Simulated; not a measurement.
All numbers below come from DFT PBE, scalar-relativistic, plane waves, PAW. Settings: cutoff 420 eV, Γ-centred meshes spaced at most about 0.3 Å⁻¹, and about 0.25 Å⁻¹ or finer for metals (2π included), Gaussian smearing. No spin polarisation.

Each guess is relaxed in cell and atoms at zero pressure, on a coarse mesh first where it starts far from rest and then on a converged one. The steps can't lower the symmetry of the start, but it can rise. Energies are static (0 K, no zero-point motion).

Two unrelaxed guesses for SiGe3Ru2:

A.

```
CELL_PARAMETERS angstrom
3.54096 0.00000 0.00000
0.00000 3.54096 0.00000
0.00000 0.00000 7.80080
ATOMIC_POSITIONS crystal
Si 0.00000 0.00000 0.00000
Ge 0.50000 0.50000 0.00000
Ge 0.00000 0.50000 0.37863
Ge 0.50000 0.00000 0.62137
Ru 0.00000 0.50000 0.73761
Ru 0.50000 0.00000 0.26239
```

B.

```
CELL_PARAMETERS angstrom
5.77294 0.00000 0.00000
-2.88647 4.99951 0.00000
0.00000 0.00000 7.74899
ATOMIC_POSITIONS crystal
Si 0.00000 0.00000 0.25000
Si 0.00000 0.00000 0.75000
Ge 0.44632 0.55368 0.25000
Ge 0.44632 0.89265 0.25000
Ge 0.10735 0.55368 0.25000
Ge 0.55368 0.44632 0.75000
Ge 0.55368 0.10735 0.75000
Ge 0.89265 0.44632 0.75000
Ru 0.33333 0.66667 0.49440
Ru 0.33333 0.66667 0.00560
Ru 0.66667 0.33333 0.50560
Ru 0.66667 0.33333 0.99440
```

Problem. Where do they end, and which end is lower?

Solution. A ends lower, by 0.59 eV/atom. A: P-4m2 at 16.3 Å³/atom → P-4m2 at 15.6 Å³/atom; B: P6_3/mmc at 18.6 Å³/atom → P6_3/mmc at 18.5 Å³/atom. The shortest distance is 2.47 Å (Ge–Ru and Si–Ru) in the end of A and 2.44 Å (Ge–Ru) in the end of B. End of A. Conventional cell: a = 3.611 Å, c = 7.176 Å. Around Si lie 4 Ru at 2.47 Å, 4 Ge at 2.55 Å and 4 Ge at 3.31 Å; around Ge on a site of symmetry -4m2 lie 4 Ru at 2.47 Å, 4 Si at 2.55 Å and 4 Ge at 3.31 Å; Ru is surrounded by 2 Ge at 2.47 Å, 2 Si at 2.47 Å and 5 Ge at 2.73–2.78 Å; 1 more site not described. End of B. Conventional cell: a = 6.060 Å, c = 6.981 Å. Si is surrounded by 6 Ge at 3.04 Å and 2 Si at 3.49 Å; Ge has 4 Ru at 2.44–2.55 Å, 2 Ge at 2.67 Å and 2 Si at 3.04 Å; Ru has 6 Ge at 2.44–2.55 Å and 1 Ru at 2.93 Å.

Ends held by symmetry can be saddle points.
